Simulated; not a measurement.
This run works on a generated trial structure, not on a known crystal.

Input and command of a plane-wave DFT calculation:

```yaml
crystal:
  lattice:
    - [4.1770275364, 2.5145732085, 3.6261858693]
    - [-3.9198943987, 2.4189206365, 3.3790605106]
    - [0.0914580231, -9.7706132149, 6.9371435796]
  atoms:
    - { symbol: Cs, position: [-0.0062603494, -0.0664769906, -0.0129959734] }
    - { symbol: Cs, position: [0.0418038144, -0.0206616346, 0.481810766] }
    - { symbol: Pb, position: [0.4986072141, 0.4928454875, 0.2731394181] }
    - { symbol: Pb, position: [0.4666369381, 0.4826276594, 0.7260730322] }
    - { symbol: Br, position: [0.4944714671, 0.5480593262, 0.5037699591] }
    - { symbol: Br, position: [0.4961958376, 0.5027646226, 0.9948380815] }
    - { symbol: Br, position: [0.4891970852, 0.9885798825, 0.2609051652] }
    - { symbol: Br, position: [0.4906237757, 1.0368296606, 0.7382737794] }
    - { symbol: Br, position: [0.9925286054, 0.4824900358, 0.2458210867] }
    - { symbol: Br, position: [0.9481956517, 0.4649419907, 0.7443647054] }
basis:
  ecutwfc: 420
kpoints:
  mp_grid: { grid: [2, 2, 1] }
hamiltonian:
  xc: pbe
scf:
  occupations: { method: gaussian, width: 0.1 }
  lower_state_search: "off"
output:
  forces: true
  stress: true
  eigenvalues: true
relax:
  adjacent_minimum: "off"
  f_tol: 0.025
  max_steps: 60
  cell: { stress_tol: 0.25 }
```

```bash
dft run input.yaml --threads 1 --pin off --max-ram 2560MiB --backend cpu --events-out ev --progress --plain --runs-dir out
```

Processor: Arm Neoverse V2, 1 thread, on a host shared with other jobs.

Task: Estimate time, memory and problem size.

Result: About 2.9 min, peak memory 0.65 GiB. It solves 54 bands at 4 k points (after reduction by symmetry) with about 9179 plane waves (on the last cell), in 180 SCF iterations over 28 ionic steps.
